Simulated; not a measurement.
Input

```yaml
crystal:
  lattice:
    - [2.7505001182, 0.0, 0.0]
    - [-1.3752500591, 2.3820029755, 0.0]
    - [0.0, 0.0, 4.4915666931]
  atoms:
    - { symbol: Pd, position: [0.3333333333, 0.6666666667, 0.25], spin: 0.5 }
    - { symbol: Pd, position: [0.6666666667, 0.3333333333, 0.75], spin: 0.5 }
hamiltonian:
  xc: rpbe
  pseudopotentials:
    kind: paw
    paw:
      Pd: "pseudopotentials/Pd.paw"
basis:
  ecutwfc: 420
  fft_grid_basis: typed
kpoints:
  mp_grid: { grid: [13, 13, 7], shift: [0, 0, 0] }
magnetization:
  spin_polarized: true
scf:
  occupations: { method: fermi_dirac, width: 0.05 }
relax:
  max_steps: 60
  f_tol: 0.01
  cell: {}
output:
  write_density: true
  write_potential: true
  elf: true
  volumetric_format: npy
```

and its output:

```
Engine: dft, aarch64-unknown-linux-gnu
Pseudopotentials: kind: paw
Pseudopotential: Pd, paw, valence charge 18, recommended cutoff 420 eV (normal) 
Functional definition: RPBE
  parameter kappa = 0.804
  parameter beta = 0.06672455060314922
  exchange = rpbe_x(kappa = kappa, mu = beta*pi^2/3)
  correlation = pbe_c(beta = beta)
Crystal: 2 atoms, lattice volume = 29.427 Å³
Basis set: ecut = 420 eV, 573 PW (Γ), exchange–correlation on 40×40×64 points (8 copies of the dense FFT grid, shifted against one another)
Bands: 23, of which v1, the nominal top of the filled ones, is band 18 counted from 1 (17 counted from 0)
Symmetry: 24 space group operations
Space group: P63/mmc (ITA 194), of the structure as read, at distance tolerance 3.1e-5 Å
Magnetic group: BNS 194.263 (UNI 1493), of the structure as read, at distance tolerance 3.1e-5 Å
k-points: 84 of 1183
Non-local potential: Pd, projectors of the file, l = 0: 2, l = 1: 2, l = 2: 2, l = 3: 1
PAW form: soft (Blöchl's): semilocal exchange-correlation on the pseudo side does not see the compensation charge
PAW frozen core: Pd, regenerated for the run's functional, and the local potential with it (the file was generated under x = pbe(κ = 0.804, μ = 0.2195149727645171), c = pbe(β = 0.06672455060314922))
PAW one-centre angular grid: Pd, 590 points (default); XC on 64 Gauss nodes
Initial density: superposition of atomic densities (chi_scale 0.1, normalization cell)
Starting moments: Σ|m| = 1 μB on 2 of 2 sites
Initial wavefunctions: pseudopotential atomic-orbital guess
Functional: x = rpbe, c = pbe(β = 0.06672455060314922)
SCF iter   1: F=—  HF=-13962.519576 eV  |F-HF|=—  |Δ(HF+E_count)|=         —  Δρ=7.71e-2 (↑7.71e-2 ↓6.63e-2)  dr2=6.04e0  dr2_m=2.12e-2  M=0.771 μB ∫|m|=0.782 μB  β_m=0.30  ethr=3.10e-3  ⟨swp⟩=5.2  Hψ=16621  notcnv=0
spin=Collinear: Kerker preconditioning applied to the charge; magnetization (m = ρ↑ − ρ↓) channel mixes plain (no charge-response kernel on spin).
SCF iter   2: F=—  HF=-13961.509929 eV  |F-HF|=—  |Δ(HF+E_count)|=    1.01e0  Δρ=4.58e-2 (↑4.58e-2 ↓4.01e-2)  dr2=2.15e0  dr2_m=1.03e-2  M=0.760 μB ∫|m|=0.780 μB  β_m=0.30  ethr=3.10e-3  ⟨swp⟩=2.6  Hψ=7704  notcnv=0  defer=52
SCF iter   3: F=—  HF=-13960.994225 eV  |F-HF|=—  |Δ(HF+E_count)|=   5.16e-1  Δρ=1.71e-2 (↑1.25e-2 ↓1.71e-2)  dr2=9.21e-2  dr2_m=6.36e-3  M=0.733 μB ∫|m|=0.757 μB  β_m=0.30  ethr=3.10e-3  ⟨swp⟩=2.2  Hψ=6323  notcnv=0  defer=52
SCF iter   4: F=—  HF=-13961.008064 eV  |F-HF|=—  |Δ(HF+E_count)|=   1.38e-2  Δρ=4.87e-3 (↑4.87e-3 ↓4.39e-3)  dr2=6.10e-3  dr2_m=4.00e-3  M=0.719 μB ∫|m|=0.747 μB  β_m=0.30  ethr=2.56e-4  ⟨swp⟩=2.0  Hψ=8646  notcnv=0  defer=70
SCF iter   5: F=—  HF=-13961.010482 eV  |F-HF|=—  |Δ(HF+E_count)|=   2.42e-3  Δρ=3.61e-3 (↑3.61e-3 ↓3.42e-3)  dr2=1.14e-3  dr2_m=2.59e-3  M=0.705 μB ∫|m|=0.737 μB  β_m=0.30  ethr=1.69e-5  ⟨swp⟩=2.2  Hψ=5346  notcnv=0  defer=70
...
basis re-selected at this cell: Δ(F+E_penalty+E_count) = -7.817e-4 eV, ΔP = -0.041 GPa vs the last step (what re-selecting the basis moved, of the pressure what is left beyond the Pulay correction that the steps carried, after the strain that the cell walked since its last selection, with what the two solves' SCF thresholds leave and, on support functions, any second-order correction that the steps lacked; it is no measure of the basis error at this ecutwfc). This SCF's stress stands 4.62e-2 GPa from its target on what of the cell is left free (relax.cell.stress_tol is 5.00e-2 GPa) and its largest allowed force component is 1.85e-17 eV/Å (relax.f_tol is 1.00e-2 eV/Å): within both
SCF converged after 7 iterations
Magnetization: 0.6443 μB (18.3221 up, 17.6779 down)
Absolute magnetization: 0.6906 μB (∫|ρ↑−ρ↓|, with the PAW one-centre terms)
Spin contamination: 0.0024 ħ² per cell (⟨S²⟩ above its minimum at these occupations)
Per-site moments (μB) at R_I (Å): [(0.33241989800635574, 1.1559342085913595), (0.33241989800635585, 1.1559342085913595)]
Free energy (F): -13961.107957 eV
Harris-Foulkes:  -13961.107957 eV  (|F-HF|=1.09e-11)
Internal energy: -13961.072551 eV  (E = F + TS)
E sigma→0 (E₀):  -13961.090254 eV
Entropy (-TS):   -0.035406 eV (-17.703 meV/atom)
Fermi energy:    18.057664 eV
--- Per-component energies (eV) ---
  E_band       = -327.260795
  E_kinetic    = 1025.710917
  E_local      = -3708.188898  (includes V_loc(G=0)·N_el)
  E_nonlocal   = 433.234627
  E_hartree    = 1500.880455
  E_xc         = -336.763371
  E_vxc        = -421.718703  (∫ρ·V_xc dr)
  E_paw        = -7515.967900  (= ΣΔE_a)
  E_vpaw       = -658.060100  (= ΣTr[D̂ρ^β])
  E_aug_tail   = 0.000414  (compensation charges beyond the density's cutoff)
  E_ewald      = -5359.761112
  E_core_change = -0.217683  (= ΣΔE_core)
  E_smearing   = -0.035406  (= −TS)
  E_closure    = 0.000000  (closes the sum)
  Σ components = -13961.107957   (vs F -13961.107957, Δ=0.00e0)
--- Forces (eV/Å), atoms counted from 1 ---
  atom   1  Pd    -0.00000000    -0.00000000     0.00000000
  atom   2  Pd     0.00000000     0.00000000    -0.00000000
  max |Σ_I F_I| component: 9.25e-18 eV/Å
--- Stress (GPa, compression-positive) ---
       -0.046153       0.000000       0.000000
        0.000000      -0.046153       0.000000
       -0.000000       0.000000      -0.034778
  P = ⅓ Tr σ = -0.0424 GPa (-0.424 kbar)
--- Band table (eV; the first three rows and the last of 168) ---
  k-point 0 ↑: bands = ["-65.9831", "-65.9484", "-31.8053", "-31.6031", "-31.6031", "-31.5631", "-31.5631", "-31.5122", "11.4679", "13.1996", "15.2794", "15.4823", "15.4823", "15.7892", "15.7892", "16.4365", "16.4365", "17.6953", "17.6953", "19.0649", "24.4310", "34.9601", "36.4355"]
  k-point 1 ↑: bands = ["-65.9814", "-65.9501", "-31.7910", "-31.6012", "-31.6012", "-31.5651", "-31.5651", "-31.5269", "11.6353", "13.2274", "15.2384", "15.4464", "15.4464", "15.7406", "15.7406", "16.5540", "16.5540", "17.6728", "17.6728", "18.2947", "25.4642", "34.6424", "36.5769"]
  k-point 2 ↑: bands = ["-65.9766", "-65.9549", "-31.7508", "-31.5956", "-31.5956", "-31.5707", "-31.5707", "-31.5681", "12.1045", "13.2717", "15.1585", "15.4003", "15.4003", "15.6229", "15.6229", "16.8274", "16.8274", "16.8964", "17.5865", "17.5865", "27.6634", "34.0168", "36.1205"]
  k-point 83 ↓: bands = ["-65.6628", "-65.6620", "-31.5252", "-31.5249", "-31.4759", "-31.4605", "-31.3193", "-31.3139", "14.3904", "14.4444", "14.8933", "14.9757", "15.5807", "15.7066", "16.4838", "16.6882", "17.9699", "18.0777", "23.8406", "24.4679", "26.5007", "26.7973", "27.5887"]
--- Relaxed structure (6 steps of the walk, 6 accepted, 1 SCFs on fresh bases) ---
  F+E_penalty+E_count = -13961.10795691 eV   max|allowed force component| = 1.850e-17 eV/Å   (the final SCF, on the basis selected at the relaxed cell)
  cell:  # Å, volume = 31.7748 Å³
    - [2.802264748100266, 3.660386397236809e-33, 1.8301931986184048e-33]
    - [-1.401132374050133, 2.4268324599844306, 2.6033553928118787e-18]
    - [2.8019114000436928e-33, 4.9089545617663094e-18, 4.67233064371881]
  atoms:
    - { symbol: Pd, position: [0.3333333333333334, 0.6666666666666669, 0.25000000000000006] }
    - { symbol: Pd, position: [0.6666666666666666, 0.3333333333333334, 0.7500000000000001] }
```

Time and hardware: the RPBE relaxation behind this (2 atoms in its input) needed 24 s (wall time) on 2 threads of Arm Neoverse V2. The host was shared with other jobs. The program was a development build.
